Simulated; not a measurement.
Forms of Si2As: one energy to predict

All numbers below come from DFT PBE, scalar-relativistic, plane waves, PAW. Settings: cutoff 420 eV, Γ-centred meshes spaced at most about 0.3 Å⁻¹, and about 0.25 Å⁻¹ or finer for metals (2π included), Gaussian smearing. No spin polarisation.

These are static total energies at zero pressure. Rows are sorted by volume; energies count from the lowest form computed. Coordination counts As atoms around Si (those within 1.25 times the shortest such distance or 1.15 times the sum of covalent radii; a plus sign parts nearer from farther groups). The table shows 5 of 6 forms computed.

| row | form | source | atoms | coordination | V (Å³/atom) | gap on mesh (eV) | ΔE (meV/atom) |
| --- | --- | --- | --- | --- | --- | --- | --- |
| 1 | I4_1/amd | invented | 6 | Si 2+1 | 17.0 | 0 | 0 |
| 2 | P4/mbm | invented | 6 | Si 2 | 18.7 | 0 | 78 |
| 3 | anti-fluorite type, Fm-3m | invented | 3 | Si 4 | 19.7 | 0 | 455 |
| 4 | R-3m | invented | 3 | Si 3 | 20.4 | 0 | ? |
| 5 | Pmmn | invented | 6 | Si 1 | 25.5 | 0 | 138 |

The cell of row 4:

```
Si As
1.0
     1.83073    1.05697    5.25904
    -1.83073    1.05697    5.25904
     0.00000   -2.11395    5.25904
Si As
2 1
Direct
  0.42597 0.42597 0.42597
  0.57403 0.57403 0.57403
  0.00000 0.00000 0.00000
```

Q: How far above the lowest form does the open row lie?

A: 250 meV/atom, which puts it above row 5 and below row 3. Counting As atoms around Si, row 4 has Si 3 and the lowest form (row 1) has Si 2+1. Row 4 holds Si–Si pairs (shortest 2.34 Å); the lowest form (row 1) holds Si–Si bonds in all directions (shortest 2.44 Å).

An observed structure of this formula, if there is one, may be missing.

Weakly bound directions are ill-defined at this level, which has no dispersion term (Pmmn), and this can change margins and order among such cells. In R-3m, Fm-3m an odd number of electrons in the primitive cell allows no gap without spin; a larger cell or a magnetic state could open one. Cells relaxed within their symmetry can be saddle points. Some types were kept out of the candidates beforehand, so the set may lack a known form.
